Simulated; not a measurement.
# CaNiH₃: reading a single point

```xyz
5
Lattice="3.5929 0.0000 0.0000 -0.0042 -3.5812 0.0000 0.0000 0.0000 18.8264" Properties=species:S:1:pos:R:3 pbc="T T T"
H     0.0652   -0.0617   10.3264
H     0.0340   -1.8162    8.6146
H     1.7635   -3.5704    8.5000
Ca    1.9256   -1.8462   10.3089
Ni   -0.0040   -3.5162    8.7159
```

Method: PBE, dipole correction along c with an applied field of 0.126 V/Å, no spin polarisation; PAW, plane waves to 420 eV, 5×5×1 Γ-centred mesh, fermi-dirac occupations (width 0.1 eV), atoms fixed.

Contacts: H–Ni at 1.62 Å: least valence density 0.66 e/Å³ and ELF 0.34 there. Ca–H at 2.40 Å: least valence density 0.15 e/Å³ and ELF 0.10 there. Both are smooth PAW fields, read partly inside the augmentation spheres.
Forces: The largest is on Ca4: 1.20 eV/Å, components (-0.28, 0.12, -1.16). It makes 59° with the line to a nearest neighbour, H2 at 2.40 Å.
At the Fermi level: It is a metal, with about 1.9 states/eV a cell as the mean within 0.25 eV of the Fermi level, mostly Ni d (54 %) and H s (18 %).

Origin: a slab in vacuum, so it need not be a known compound. Caveats: the exchange-correlation potential is rough where the density is thin; no spin polarisation, so a magnetic state may lie lower; the k mesh is coarse if the cell is a metal; stress is the mean over slab and vacuum.

Run time, from a saved density: 5.1 s on 1 thread of AMD EPYC 9R45 (Zen 5) (shared host), peak memory 0.5 GiB. The time holds forces, stress, DOS, ELF.
